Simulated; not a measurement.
## Si started on an As site in zincblende GaAs, 64 atoms, charge −1

All numbers come from an electronic-structure code (PAW, plane waves, no spin–orbit coupling) at the single k point (¼, ¼, ¼) without its symmetry partners. The atoms were relaxed with PBEsol in a fixed cell; other functionals are single points on those atoms unless said otherwise. The valence top and gap of the host come from its small cell on a dense mesh, with the band extrema sought between the mesh points, lined up by the mean potential, PBEsol gap 0.42 eV, r²SCAN gap 0.99 eV. The charge correction uses an assumed dielectric constant of 12.9.

Cell: a = 11.320 Å, b = 11.320 Å, c = 11.320 Å, α = 90.00°, β = 90.00°, γ = 90.00°.

Nearest atoms after relaxation, from the placed atom (for vacancies from the middle of the vacant sites): Ga at 2.37 Å, Ga at 2.37 Å, Ga at 2.37 Å, Ga at 2.37 Å.

Chemical potentials μ are those of reference phases of the elements at zero temperature by the same functional (the usual solids, diamond for C, grey Sn, and the molecules H2, N2, O2, F2, Cl2, Br2 and S8).

| functional | E(defect) − E(host) − Σ nμ + q·E_VBM (eV) | monopole (eV) | alignment (eV) | formation energy at E_F = VBM (eV) | moment (μB) | wall time, shared host |
| --- | --- | --- | --- | --- | --- | --- |
| PBEsol | 1.16 | 0.14 | 0.05 | 1.35 | 0 (no spin) | 4.2 s on NVIDIA GB200 (relaxation) |
| r²SCAN | 1.53 | 0.14 | 0.06 | 1.73 | 0 (no spin) | 5.2 s on NVIDIA GB200 |

(1) How does the monopole term follow by hand for this cubic cell?

r²SCAN one-electron levels near the gap (the ten most localised at most), from the host's valence top, not corrected for the charge's images:

| level (eV) | spin | filling | atoms sharing it | element of the atom with most weight |
| --- | --- | --- | --- | --- |
| -0.17 | both | 2.00 | 45.4 | spread |
| -0.17 | both | 2.00 | 45.4 | spread |

All elements are taken at their own reference at once; growth conditions shift these energies, within the limits that competing phases set.

One k point and a cell of this size can leave errors of several tenths of an eV in such numbers.

Answers

(1) q²·α·e²/(4πε₀)/(2εL) with the Madelung constant α = 2.837 and e²/4πε₀ = 14.40 eV·Å: 1 × 2.837 × 14.40 / (2 × 12.9 × 11.320) = 0.14 eV.
